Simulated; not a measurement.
# NaGdS2: the cost of one run

Program: an electronic-structure code. Level of theory: DFT, LDA, PAW with the program's default frozen-core files, scalar-relativistic. These are calculated values, not measurements.

1 further run of the same task is left out (it didn't finish). Runs told in other sessions of the task aren't counted.

### Step 1. The structure to begin with

Symmetry: R-3m, No. 166, trigonal system. Conventional cell: a = 4.014 Å, b = 4.014 Å, c = 19.878 Å, α = 90.00°, β = 90.00°, γ = 120.00°. Na (site symmetry -3m) has 6 S at 2.93 Å in its first shell of neighbours. Around Gd (site symmetry -3m) lie 6 S at 2.77 Å. Around S (site symmetry 3m) lie 3 Gd at 2.77 Å and 3 Na at 2.93 Å.

As a file:

```cif
data_structure
_symmetry_space_group_name_H-M 'P 1'
_symmetry_Int_Tables_number 1
_cell_length_a 7.0195
_cell_length_b 7.0195
_cell_length_c 7.0195
_cell_angle_alpha 33.225
_cell_angle_beta 33.225
_cell_angle_gamma 33.225
_cell_volume 92.45
loop_
_atom_site_label
_atom_site_type_symbol
_atom_site_fract_x
_atom_site_fract_y
_atom_site_fract_z
_atom_site_occupancy
Na1 Na 0.00000 0.00000 0.00000 1
Gd1 Gd 0.50000 0.50000 0.50000 1
S1 S 0.24332 0.24332 0.24332 1
S2 S 0.75668 0.75668 0.75668 1
```

Atoms are numbered in the order of the input: Na1, Gd2, S3, S4.

### Step 2. Free moments from the typed start, PAW

input.yaml reads:

```yaml
crystal:
  lattice:
    - [2.0069, 1.1586842552, 6.626]
    - [-2.0069, 1.1586842552, 6.626]
    - [0.0, -2.3173685105, 6.626]
  atoms:
    - { symbol: Na, position: [0.0, 0.0, 0.0] }
    - { symbol: Gd, position: [0.5, 0.5, 0.5], spin: 7.0 }
    - { symbol: S, position: [0.24332, 0.24332, 0.24332] }
    - { symbol: S, position: [0.75668, 0.75668, 0.75668] }
magnetization:
  spin_polarized: true
kpoints:
  mp_grid: { grid: [7, 7, 7] }
scf:
  occupations: { method: fermi_dirac, width: 0.03 }
hamiltonian:
  xc: lda
  pseudopotentials: { kind: paw }
output:
  forces: true
  stress: true
  eigenvalues: true
  populations: true
  dos: { projected: true, de: 0.1, e_range: [-8, 5] }
  write_density: true
  write_potential: true
  elf: true
  volumetric_format: npy
```

Command:

```sh
$ dft run input.yaml --threads 2 --pin off --max-ram 6144MiB --backend cpu --events-out ev --progress --plain --runs-dir out
```

What time and memory should one allow on 2 threads of Arm Neoverse V2, shared host?

About 11 s, with a peak of 0.5 GiB.
